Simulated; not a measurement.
# Co$_{3}$Si$_{4}$Ni (Pmm2)

Computed with DFT PBE, scalar-relativistic, plane waves, PAW.

Plane waves to 420 eV, a k mesh through Γ of 14×6×8 on the computed 8-atom cell and Gaussian smearing (0.10 eV); collinear spin from starting moments 0.5 0.5 0.5 0.0 0.0 0.0 0.0 0.0 μB.

The structure is relaxed at this level of theory with its symmetry kept, and needn't be the ground state of this composition.

```cif
data_structure
_symmetry_space_group_name_H-M 'Pmm2'
_symmetry_Int_Tables_number 25
_cell_length_a 2.8265
_cell_length_b 6.7398
_cell_length_c 4.7699
_cell_angle_alpha 90.000
_cell_angle_beta 90.000
_cell_angle_gamma 90.000
_cell_volume 90.86
loop_
_atom_site_label
_atom_site_type_symbol
_atom_site_symmetry_multiplicity
_atom_site_Wyckoff_symbol
_atom_site_fract_x
_atom_site_fract_y
_atom_site_fract_z
_atom_site_occupancy
Co1 Co 1 c 0.50000 0.00000 0.33524 1
Co2 Co 2 g 0.00000 0.25137 0.66481 1
Si1 Si 1 d 0.50000 0.50000 0.84131 1
Si2 Si 1 c 0.50000 0.00000 0.83910 1
Si3 Si 2 g 0.00000 0.24686 0.15838 1
Ni1 Ni 1 d 0.50000 0.50000 0.33798 1
```

| Quantity | Value |
| --- | --- |
| Space group | Pmm2 (No. 25) |
| Volume per atom | 11.36 Å³ |
| Formation energy from the elements' standard states (uncorrected) | -0.438 eV/atom |
| Kohn–Sham band gap | none (metal) |
| Density of states at the Fermi level | 3.2 states/eV per cell |
| Orbital (Löwdin) character within 0.5 eV of the Fermi level | Co 3d 64 %, Si 3p 16 %, Ni 3d 11 % |
| Bader charge by site (e) | Co (1 in the cell) -0.43, Co (2 in the cell) -0.40, Si (1 in the cell) 0.41, Si (1 in the cell) 0.41, Si (2 in the cell) 0.42, Ni (1 in the cell) -0.42 |
| Total moment | 1.29 μB per cell |
| Moment by site (μB) | Co1 0.48, Co2 0.42, Co3 0.42 |

Only this magnetic start was tried.

The cell was found from a structure generator's guess, not taken from experiment. Löwdin shares on free-atom orbitals overweight diffuse shells.

Of two of the runs behind this (inputs of 8 atoms), the shorter took 4.4 min of wall time and the longer 8.2 min, on 4 threads of AMD EPYC (Zen 3). Among them: PBE cell relaxation, 8.2 min. Launch command: `dft run input.yaml --threads 4 --pin off --max-ram 8192MiB --backend cpu --events-out ev --progress --plain --runs-dir out`. The hosts were shared, so the times are rough. The program was a development build.
